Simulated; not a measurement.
# Is this Sc₂Al structure a true minimum?

The structure comes from a generated guess, relaxed at this level; another structure or a mixture of phases may lie lower.

These are results of DFT PBE, scalar-relativistic, plane waves, PAW, not measurements. Plane waves to 420 eV, a k mesh through Γ of 20×20×20 on the computed 3-atom cell and Gaussian smearing (0.10 eV); no spin polarisation.

The cell below (3 atoms, space group I4/mmm (No. 139)) is relaxed within its symmetry.

```
Sc Al
1.0
    -1.58399    1.58399    6.37059
     1.58399   -1.58399    6.37059
     1.58399    1.58399   -6.37059
Sc Al
2 1
Direct
  0.34569 0.34569 0.00000
  0.65431 0.65431 0.00000
  0.00000 0.00000 0.00000
```

For the test a repeat of it with 6 atoms (edges 4.48, 4.48, 6.75 Å) was strained at random (σ = 1.5 % a component), the atoms were moved at random (σ = 0.05 Å), and all was relaxed again on a coarse 6×6×6 mesh (in the run’s order of axes) with 0.20 eV smearing, with no symmetry imposed.

Q: Does it come back?

A: It returns, within 1 meV/atom of the unmoved cell on that mesh and with the same symmetry when read at 0.1 Å. No instability shows in this cell; modes of other wave vectors, which need another repeat, aren't tested.

Wall times, where recorded: PBE single point (6 atoms), 2.9 s; PBE cell relaxation (2 runs, 3 to 6 atoms), 56 to 60 s each. They ran on one thread of AMD EPYC 9R45 (Zen 5). Each time covers all that its run computed. The hosts were shared with other jobs. The program was a development build.
